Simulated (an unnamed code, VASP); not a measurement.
# HfB4: VASP beside the unnamed code

File INCAR:

```
PREC     = Accurate       # precision mode
ENCUT    = 600            # plane-wave cutoff, eV
EDIFF    = 1E-7           # SCF threshold, eV
ISMEAR   = 0              # smearing method
SIGMA    = 0.1            # smearing width, eV
LREAL    = F              # projectors in reciprocal space
LASPH    = T              # aspherical terms in the spheres
NELM     = 60             # most SCF steps
ALGO     = Normal         # electronic algorithm
ISIF     = 3              # what is computed and relaxed
LWAVE    = F              # write WAVECAR
LCHARG   = F              # write CHGCAR
GGA      = PE             # functional
IBRION   = 2              # ionic algorithm
NSW      = 90             # ionic steps
EDIFFG   = -0.04          # ionic threshold
```

File KPOINTS:

```
regular mesh
0
Gamma
  6 6 6
```

File POSCAR:

```
HfB4
1.0
    1.7228533800      0.9946898600      4.5637827900
   -1.7228533800      0.9946898600      4.5637827900
    0.0000000000     -1.9893797300      4.5637827900
Hf B
1 4
Direct
    0.5000000000      0.5000000000      0.5000000000
    0.6493987700      0.6493987700      0.6493987700
    0.3506012300      0.3506012300      0.3506012300
    0.7960845400      0.7960845400      0.7960845400
    0.2039154600      0.2039154600      0.2039154600
```

Input for the unnamed code:

```yaml
crystal:
  lattice:
    - [1.72285338, 0.99468986, 4.56378279]
    - [-1.72285338, 0.99468986, 4.56378279]
    - [0.0, -1.98937973, 4.56378279]
  atoms:
    - { symbol: Hf, position: [0.5, 0.5, 0.5] }
    - { symbol: B, position: [0.64939877, 0.64939877, 0.64939877] }
    - { symbol: B, position: [0.35060123, 0.35060123, 0.35060123] }
    - { symbol: B, position: [0.79608454, 0.79608454, 0.79608454] }
    - { symbol: B, position: [0.20391546, 0.20391546, 0.20391546] }
basis:
  ecutwfc: 420
kpoints:
  mp_grid: { grid: [6, 6, 6] }
hamiltonian:
  xc: pbe
scf:
  occupations: { method: gaussian, width: 0.1 }
  lower_state_search: "off"
output:
  forces: true
  stress: true
  eigenvalues: true
relax:
  adjacent_minimum: "off"
  f_tol: 0.04
  max_steps: 70
  cell: { stress_tol: 0.4 }
```

Alike in both runs: task relaxation of cell and atoms; functional PBE; k mesh 6 × 6 × 6; occupations gaussian, width 0.1 eV; no spin polarisation.

```csv
,VASP,unnamed code
version,VASP 6.6.1,unnamed code
potentials or method,"VASP PAW PBE potentials, release 64 (Hf_pv, B)","scalar-relativistic, plane waves, PAW"
plane-wave cutoff (eV),600,420
valence electrons in the cell,22,38
```

|  | VASP | unnamed code | unnamed code less VASP |
| --- | --- | --- | --- |
| gap on the k mesh at the Fermi level, each at its own relaxed structure (eV) | none | none | - |
| relaxed volume (Å³/atom) | 11.57 | 11.57 | +0.002 |
| relaxed cell length with the largest relative difference (Å) | 5.120 | 5.128 | +0.0078 |
| energy change over the relaxation (meV/atom) | -985 | -954 | +31.3 |

A gap of «none» marks a metal or a gap that the smearing closes. The two sets of potentials don't hold the same shells in valence.

Caveats: the volume moved by over 15 % (VASP). The runs have no spin-orbit coupling, so splittings on Hf are missing.

Run times:

- unnamed code: 22 s of wall time on 1 thread of an Arm Neoverse V2, started by `dft run input.yaml --threads 1 --pin off --max-ram 2560MiB --backend cpu --events-out ev --progress --plain --runs-dir out`.

Each run was timed once on a host shared with other jobs, which can slow it. The unnamed code's time covers its whole relaxation, of 10 steps. The unnamed code was a development build. These times show the scale of the cost.
